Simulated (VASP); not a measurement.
CsI, 2 atoms in the cell. Symmetry: Fm-3m, No. 225, cubic system. The conventional cell has a = 7.786 Å, b = 7.786 Å, c = 7.786 Å, α = 90.00°, β = 90.00°, γ = 90.00°. Cs (site symmetry m-3m) is surrounded by 6 I at 3.89 Å. I (site symmetry m-3m) is surrounded by 6 Cs at 3.89 Å. The cell was built by a generator and needn't be a form met in nature.

| Property | Result |
| --- | --- |
| Program | VASP 6.6.1 |
| Task | single point |
| Functional | r2SCAN |
| Potentials or basis | VASP PAW PBE potentials, release 64 (Cs_sv, I) |
| Cutoff | 520 eV |
| k mesh | 4 × 4 × 4 |
| Occupations | gaussian, width 0.01 eV |
| Spin | no spin polarisation |
| Dipole correction | no |
| Further INCAR settings | ALGO = Normal; EDIFF = 1e-06; NBANDS = 15 |

Potentials or basis: VASP PAW PBE potentials, release 64 (Cs_sv, I).

Command:

```sh
$ cat potpaw_PBE.64/Cs_sv/POTCAR potpaw_PBE.64/I/POTCAR > POTCAR
$ cp INCAR.step1 INCAR
$ mpirun -np 1 vasp_std > vasp.out
$ cp INCAR.step2 INCAR
$ mpirun -np 1 vasp_std > vasp.out
```

Hardware: 1 thread of Intel(R) Xeon(R) Platinum 8488C (Sapphire Rapids), with other jobs on the host.

Problem. Estimate the wall time of this run.

Solution. It took 2 min on 1 thread of Intel(R) Xeon(R) Platinum 8488C (Sapphire Rapids), with other jobs on the host, peak memory 0.28 GiB. Counts: scf iterations 11, k points 8.
